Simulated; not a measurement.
Level of theory: DFT PBE, scalar-relativistic, plane waves, PAW. Settings: cutoff 420 eV, Γ-centred meshes spaced at most about 0.3 Å⁻¹, and about 0.25 Å⁻¹ or finer for metals (2π included), Gaussian smearing. No spin polarisation.

Each guess is relaxed in cell and atoms at zero pressure, on a coarse mesh first where it starts far from rest and then on a converged one. The steps can't lower the symmetry of the start, but it can rise. Energies are static (0 K, no zero-point motion).

Two unrelaxed guesses for Si₂IrPd₂:

A.

```
Si Pd Ir
1.0
     4.40916    0.00000    0.00000
     0.00000    4.40916    0.00000
     0.00000    0.00000    4.68085
Si Pd Ir
2 2 1
Direct
  0.00000 0.50000 0.50000
  0.50000 0.00000 0.50000
  0.00000 0.00000 0.74586
  0.00000 0.00000 0.25414
  0.50000 0.50000 0.00000
```

B.

```
Si Pd Ir
1.0
     3.52851    0.00000    0.00000
    -1.76426    3.05578    0.00000
     0.00000    0.00000    6.10409
Si Pd Ir
2 2 1
Direct
  0.33333 0.66667 0.27830
  0.66667 0.33333 0.72170
  0.33333 0.66667 0.64200
  0.66667 0.33333 0.35800
  0.00000 0.00000 0.00000
```

Task: Which guess leads to the lower structure, and by how much?

Result: B ends lower, by 0.75 eV/atom. A: P4/mmm at 18.2 Å³/atom → P4/mmm at 15.5 Å³/atom; B: P-3m1 at 13.2 Å³/atom → P-3m1 at 15.0 Å³/atom. Counting Si atoms around Ir and Pd (those within 1.25 times the shortest such distance or 1.15 times the sum of covalent radii, 1.27 where that leaves under three; a plus sign parts nearer from farther groups; the shortest distance is added where it exceeds 1.18 times the sum of covalent radii), the end of A has Pd 4, Ir 8 from 3.3 Å and the end of B has Pd 4+1, Ir 6. End of A. Conventional cell: a = 3.805 Å, c = 5.347 Å. Si has 4 Pd at 2.37 Å, 4 Si at 2.69 Å and 4 Ir at 3.28 Å; Pd has 4 Si at 2.37 Å, 1 Pd at 2.51 Å, 1 Pd at 2.83 Å and 4 Ir at 2.97 Å; Ir is surrounded by 8 Pd at 2.97 Å and 8 Si at 3.28 Å. End of B. Conventional cell: a = 4.028 Å, c = 5.331 Å. Si has 4 Pd at 2.46–2.53 Å, 3 Ir at 2.53 Å, 1 Pd at 2.80 Å and 3 Si at 3.07 Å; around Pd lie 4 Si at 2.46–2.53 Å, 1 Si at 2.80 Å, 3 Pd at 2.90 Å and 3 Ir at 2.94 Å; Ir has 6 Si at 2.53 Å and 6 Pd at 2.94 Å.

Ends held by symmetry can be saddle points. Spin–orbit coupling, which can matter for Ir, is left out.
